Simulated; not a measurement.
Trial structure of AlB₂Sb₃, not yet relaxed:

```cif
data_structure
_symmetry_space_group_name_H-M 'P3m1'
_symmetry_Int_Tables_number 156
_cell_length_a 3.8530
_cell_length_b 3.8530
_cell_length_c 9.4380
_cell_angle_alpha 90.000
_cell_angle_beta 90.000
_cell_angle_gamma 120.000
_cell_volume 121.34
loop_
_atom_site_label
_atom_site_type_symbol
_atom_site_symmetry_multiplicity
_atom_site_Wyckoff_symbol
_atom_site_fract_x
_atom_site_fract_y
_atom_site_fract_z
_atom_site_occupancy
Al1 Al 1 b 0.33333 0.66667 0.41667 1
B1 B 1 a 0.00000 0.00000 0.75000 1
B2 B 1 c 0.66667 0.33333 0.08333 1
Sb1 Sb 1 a 0.00000 0.00000 0.00000 1
Sb2 Sb 1 b 0.33333 0.66667 0.66667 1
Sb3 Sb 1 c 0.66667 0.33333 0.33333 1
```

Level of theory: DFT PBE, scalar-relativistic, plane waves, PAW. Settings: cutoff 420 eV, Γ-centred mesh 6×6×2 on the computed 6-atom cell, Gaussian smearing of 0.10 eV; no spin polarisation.

The zero of energy is the elements' standard structures at the same level; no fitted shifts are applied.

Problem. How far from equilibrium is it?

Solution. The pressure is 10.8 GPa (the mean over three directions, positive in compression), the largest force is 3.91 eV/Å, and the energy is +0.59 eV/atom against the elements. The shortest distance is 2.36 Å.

Problem. Is it a good guess?

Solution. A rough one: relaxing gains about 0.23 eV/atom (the start's value is from the coarse mesh, so the gain is rough) in 12 ionic steps and ends at +0.36 eV/atom on the finer mesh. The symmetry stays P3m1 (No. 156). The volume per atom grows by 8.7 %, from 20.2 to 22.0 Å³. The shortest distance goes from 2.36 Å (Al–Sb and B–Sb) to 2.29 Å (B–Sb). Conventional cell: a = 3.922 Å, c = 9.900 Å. Al has 4 Sb at 2.55–2.69 Å; B on its first site has 4 Sb at 2.29–2.38 Å; Sb on its first site has 4 B at 2.29–2.37 Å; 3 more sites not described.

The last run used a 12×12×4 mesh (in the run's order of axes) for its 6-atom cell and Gaussian smearing of 0.10 eV. Spin–orbit coupling, which can matter for Sb, is left out. The relaxation can't lower the symmetry of the start, and the grade says only how near the guess is to its own end. Symmetry constrained the relaxation, so the result can be a saddle point. Another cell of AlB2Sb3 relaxed alike, in I-4m2, lies 25 meV/atom lower, so this cell isn't the stable form at this level.

Wall-clock times with 6 atoms in the input, where recorded: PBE single point, 3.2 s; PBE cell relaxation (3 runs), 28 s to 3.6 min each. They ran on one thread of Intel Xeon Platinum 8488C (Sapphire Rapids). Launch command: `dft run input.yaml --threads 1 --pin off --max-ram 2560MiB --backend cpu --events-out ev --progress --plain --runs-dir out`. This isn't a like-for-like benchmark. The hosts were shared with other jobs. The program was a development build.
